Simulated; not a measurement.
Levels of theory for In₂PN (ordering on wurtzite)

All numbers come from an electronic-structure code. Simulation only: non-magnetic, and no claim that this is the phase found in nature.

In₂PN as one 4-atom ordering (P3m1) on the wurtzite lattice, relaxed with r2SCAN. It is trigonal, P3m1 (No. 156); a = 3.842 Å, c = 6.376 Å in the conventional setting, 20.37 Å³ an atom. N is surrounded by 4 In at 2.17–2.29 Å; P is surrounded by 4 In at 2.46–2.55 Å; In is surrounded by 1 N at 2.17 Å and 3 P at 2.46 Å; In is surrounded by 3 N at 2.29 Å and 1 P at 2.55 Å.

Relaxed lattice by functional, symmetry kept:
```tsv
functional	k mesh	a (Å)	c (Å)	volume (Å³/atom)
PBE	12×12×4	3.879	6.442	20.98
r2SCAN	12×12×4	3.842	6.376	20.37
```

Gaps on the r2SCAN cell, each the least over its mesh and the special points:

| level | k mesh | gap (eV) | kind | edges | least direct gap (eV) | rough cost |
| --- | --- | --- | --- | --- | --- | --- |
| PBE | 12×12×4 | none (overlap 0.20) | – | – | – | 23 core-seconds |
| PBE+SOC | 12×12×4 | none (overlap 0.20) | – | – | – | 110 core-seconds |
| r2SCAN | 12×12×4 | none (overlap 0.17) | – | – | – | 40 core-seconds |

All runs use a smearing of 0.02 eV.
Wave cutoffs: 420 eV, 500 eV (r2SCAN).
Points off the special ones are mesh points or PBE's searched band edges, reused at the other levels.
Costs come from shared machines and give only the order; PBE's includes the band path.

With r2SCAN the bands overlap by 0.17 eV (counted from 1, band 18 peaks at Γ and band 19 bottoms out at K–Γ (0.80 of the way from K)): no gap. With PBE+SOC the bands overlap by 0.20 eV (counted from 1, band 36 peaks at Γ and band 37 bottoms out at K–Γ (0.80 of the way from K)): no gap.

No level opens a gap, but no hybrid is among them, and semilocal functionals can close a real gap.

Only the levels marked +SOC include spin-orbit coupling.

Overlapping bands make a metal at that level, for which these meshes are coarse; small forces, stresses and energy differences are uncertain. A small overlap in a semilocal functional can be an artefact that a hybrid or GW lifts.
